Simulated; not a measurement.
# WSi2N4: the band gap up the ladder of functionals

The task here is to estimate one member of a computed series from the others.

The runs shown are made with an electronic-structure code. PAW datasets, plane waves. The cell comes from a prototype generator: it can be a known phase or a hypothetical one. Spin polarisation is off.

**Starting point**

The cell was relaxed beforehand with r2SCAN.

In-plane lattice: a = 2.896 Å, b = 2.896 Å, γ = 120.0°; thickness between the outer nuclei 6.96 Å. Around W lie 6 N at 2.09 Å; around N lie 1 Si at 1.74 Å and 3 W at 2.09 Å; around Si lie 4 N at 1.74 Å; around N lie 3 Si at 1.74 Å.

Structure file:

```cif
data_structure
_symmetry_space_group_name_H-M 'P 1'
_symmetry_Int_Tables_number 1
_cell_length_a 2.8958
_cell_length_b 2.8958
_cell_length_c 37.7608
_cell_angle_alpha 90.000
_cell_angle_beta 90.000
_cell_angle_gamma 120.000
_cell_volume 274.22
loop_
_atom_site_label
_atom_site_type_symbol
_atom_site_fract_x
_atom_site_fract_y
_atom_site_fract_z
_atom_site_occupancy
W1 W 0.00000 0.00000 0.34427 1
N1 N 0.33333 0.66667 0.37741 1
N2 N 0.33333 0.66667 0.31114 1
Si1 Si 0.33333 0.66667 0.42336 1
Si2 Si 0.33333 0.66667 0.26519 1
N3 N 0.66667 0.33333 0.43641 1
N4 N 0.66667 0.33333 0.25214 1
```
Two periodic directions, a and b.

The first run:

Contents of input.yaml:

```yaml
crystal:
  lattice:
    - [2.8957893407, 0.0, 0.0]
    - [-1.4478946703, 2.507827133, 0.0]
    - [0.0, 0.0, 37.7607894608]
  atoms:
    - { symbol: W, position: [0.0, 0.0, 0.3442724632] }
    - { symbol: "N", position: [0.3333333333, 0.6666666667, 0.377407201] }
    - { symbol: "N", position: [0.3333333333, 0.6666666667, 0.3111377254] }
    - { symbol: Si, position: [0.3333333333, 0.6666666667, 0.4233598559] }
    - { symbol: Si, position: [0.3333333333, 0.6666666667, 0.2651850705] }
    - { symbol: "N", position: [0.6666666667, 0.3333333333, 0.4364089495] }
    - { symbol: "N", position: [0.6666666667, 0.3333333333, 0.2521359769] }
  periodic: [true, true, false]
kpoints:
  mp_grid: { grid: [12, 12, 1] }
  band_path:
    path:
      - [0, 0, 0]
      - [0.5, 0, 0]
      - [0.3333333333333, 0.3333333333333, 0]
      - [0, 0, 0]
    npoints: 10
hamiltonian:
  xc: pbe
scf:
  occupations: { method: fermi_dirac, width: 0.02 }
  n_extra_bands: 5
output:
  forces: true
  stress: true
  eigenvalues: true
```

Command:

```console
$ dft run input.yaml --threads 4 --pin off --max-ram 5529MiB --backend cpu --events-out ev --progress --plain --runs-dir out
```

Among the steps run: Band structure with PBE; r2SCAN at the same geometry; HSE06 at the same geometry; Single point with PBE+SOC; Single point with PBE0.

One table of the session follows, with a row left open; its other results are not shown here.

```
  level  gap (eV)
    PBE         ?
 r2SCAN      2.22
  HSE06      2.70
PBE+SOC      2.11
   PBE0      3.38
```

Q: Estimate the row for PBE from the others.

As computed: gap (eV): 2.12. In the column «gap (eV)» it lies between PBE+SOC (2.11) and r2SCAN (2.22).

Meshes: PBE 12×12×1, r2SCAN 12×12×1, HSE06 6×6×1, PBE+SOC 12×12×1, PBE0 6×6×1

What this shows: The gap runs from 2.11 eV (PBE+SOC) to 3.38 eV (PBE0). PBE reaches 79 % of the HSE06 value, and r2SCAN 82 %. PBE0 lies 0.68 eV above HSE06, which differs from it by screening the long-range exchange.

Caveats from the session: Warnings in the runs' records: stress scf threshold loose, stress exchange threshold loose, xc potential rough in thin density.

Time and hardware: 5 timed runs behind this (inputs of 7 atoms) took 7.3 to 58 s of wall time each (median 33 s), on 4 threads of Arm Neoverse V2. For example: PBE band structure, 7.3 s; r2SCAN single point, 11 s; HSE06 single point, 58 s; PBE0 single point, 58 s. The times give a sense of scale, and aren't a controlled comparison. The hosts were shared, and the program was a development build.
